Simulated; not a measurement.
# TiO: stress in a strained cell

Aim: deform TiO (equal xy, yz and zx engineering shear strains of -3 %) and compute stress, forces and field gradients with LAPW, PAW and all-electron datasets made for the crystal.

Method: DFT PBE, scalar-relativistic.

1 further run of the same task is left out (set aside as unsound or not needed).

### Step 1. The structure to begin with

It takes space group Fm-3m (No. 225, cubic). Conventional cell: a = 4.281 Å, b = 4.281 Å, c = 4.281 Å, α = 90.00°, β = 90.00°, γ = 90.00°. Around Ti (site symmetry m-3m) lie 6 O at 2.14 Å. O (site symmetry m-3m) is surrounded by 6 Ti at 2.14 Å.

As a file:

```cif
data_structure
_symmetry_space_group_name_H-M 'P 1'
_symmetry_Int_Tables_number 1
_cell_length_a 3.0272
_cell_length_b 3.0272
_cell_length_c 3.0272
_cell_angle_alpha 60.000
_cell_angle_beta 60.000
_cell_angle_gamma 60.000
_cell_volume 19.62
loop_
_atom_site_label
_atom_site_type_symbol
_atom_site_fract_x
_atom_site_fract_y
_atom_site_fract_z
_atom_site_occupancy
Ti1 Ti 0.00000 0.00000 0.00000 1
O1 O 0.50000 0.50000 0.50000 1
```

Atoms are numbered in the order of the input: Ti1, O2.

### Step 2. After the deformation

Space group Fm-3m before, R-3m after.

### Step 3. All-electron LAPW

input.yaml

```yaml
crystal:
  lattice:
    - [-0.0642169272, 2.1084557771, 2.1084557771]
    - [2.1084557771, -0.0642169272, 2.1084557771]
    - [2.1084557771, 2.1084557771, -0.0642169272]
  atoms:
    - { symbol: Ti, position: [0.0, 0.0, 0.0] }
    - { symbol: O, position: [0.5, 0.5, 0.5] }
kpoints:
  mp_grid: { grid: [14, 14, 14] }
scf:
  occupations: { method: fermi_dirac, width: 0.05 }
hamiltonian:
  xc: pbe
  pseudopotentials: { kind: all_electron, lapw: { basis_error: 0.0005 } }
output:
  forces: true
  stress: true
  eigenvalues: true
```

### Step 4. PAW with frozen cores

Changes to input.yaml since step 3:

```diff
@@ -14,3 +14,3 @@
   xc: pbe
-  pseudopotentials: { kind: all_electron, lapw: { basis_error: 0.0005 } }
+  pseudopotentials: { kind: paw }
 output:
@@ -19 +19,2 @@
   eigenvalues: true
+  efg: { contact_densities: true }
```

### Step 5. Datasets made for this crystal

Changes to input.yaml since step 4:

```diff
@@ -14,3 +14,3 @@
   xc: pbe
-  pseudopotentials: { kind: paw }
+  pseudopotentials: { kind: all_electron, datasets: crystal }
 output:
```

(Steps that only read results are left out.)

What does the calculation give? Wanted: pressure; largest shear or deviatoric stress.

**Answer**, as computed:

| quantity | value |
| --- | --- |
| pressure | LAPW 0.16, PAW 0.17, crystal datasets 0.16 GPa |
| largest shear or deviatoric stress (LAPW) | 0.79 GPa |

**Reading.** The largest part of the stress beyond the pressure is 0.79 GPa in size; the atoms are carried along and not relaxed. No run of the undeformed cell stands beside it, so the pressure holds what the given cell had before the change. PAW: stress within 0.02 GPa of LAPW. Crystal datasets: stress within 0.01 GPa of LAPW.

Time and hardware: 3 timed runs behind this (inputs of 2 atoms) needed 4.9 to 37 s of wall time each, on one thread (processor not recorded). The program was a development build.
